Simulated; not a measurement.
**ThS2: 33S NMR of the central transition**

Cell: an entry of the Crystallography Open Database (COD; perhaps a calculated or model structure), ions relaxed with PBE at fixed cell.

Space group Pnma (No. 62); a = 7.2670, b = 4.2730, c = 8.6150 Å.

| site | Wyckoff | site symmetry | x | y | z |
| --- | --- | --- | --- | --- | --- |
| Th | 4c | .m. | 0.2497 | 0.2500 | 0.1188 |
| S5 | 4c | .m. | 0.8606 | 0.2500 | 0.0698 |
| S9 | 4c | .m. | 0.9710 | 0.2500 | 0.6656 |

One atom of each set is listed.

All values are calculated (DFT, PBE, plane waves and PAW, with spin–orbit coupling, 420 eV cutoff, Γ-centred 4×7×4 k-points, Fermi–Dirac smearing 0.02 eV), not measured.

33S has I = 3/2 and Q = -69.40 mb (Pyykkö 2018); at 14.1 T its Larmor frequency is ν₀ = 46.1 MHz. Only the quadrupole interaction is simulated: positions count from each site's isotropic chemical shift, and J coupling is left out, as are shift anisotropy and dipolar coupling, which fast spinning averages.

Problem. What does the 33S spectrum (fast magic-angle spinning) show for each site?

Solution. 

```csv
site,first shell,C_Q (MHz),η,P_Q (MHz),δ_QIS (ppm),breadth (kHz)
S5,4 Th at 2.80–2.86 Å,-3.77,0.32,3.84,-173,18.3
S9,5 Th at 2.93–3.25 Å,4.68,0.09,4.68,-258,26.2
```

δ_QIS = −(ν_Q²/30ν₀²)[I(I+1) − 3/4](1 + η²/3) × 10⁶ ppm with ν_Q = 3|C_Q|/[2I(2I−1)]; it falls as 1/B₀² in ppm, and the breadth as 1/B₀ in kHz.

The broadest static pattern spans 67 kHz. The table holds for spinning faster than that; slower spinning leaves sidebands.

Run time: the run behind this (12 atoms in its input) took 6.8 min on one thread of Intel Xeon Platinum 8259CL (Skylake/Cascade Lake). Command: `dft run input.yaml --threads 1 --pin off --max-ram 3072MiB --backend cpu --events-out ev --progress --plain --runs-dir out`. The host was shared, and the program was a development build.
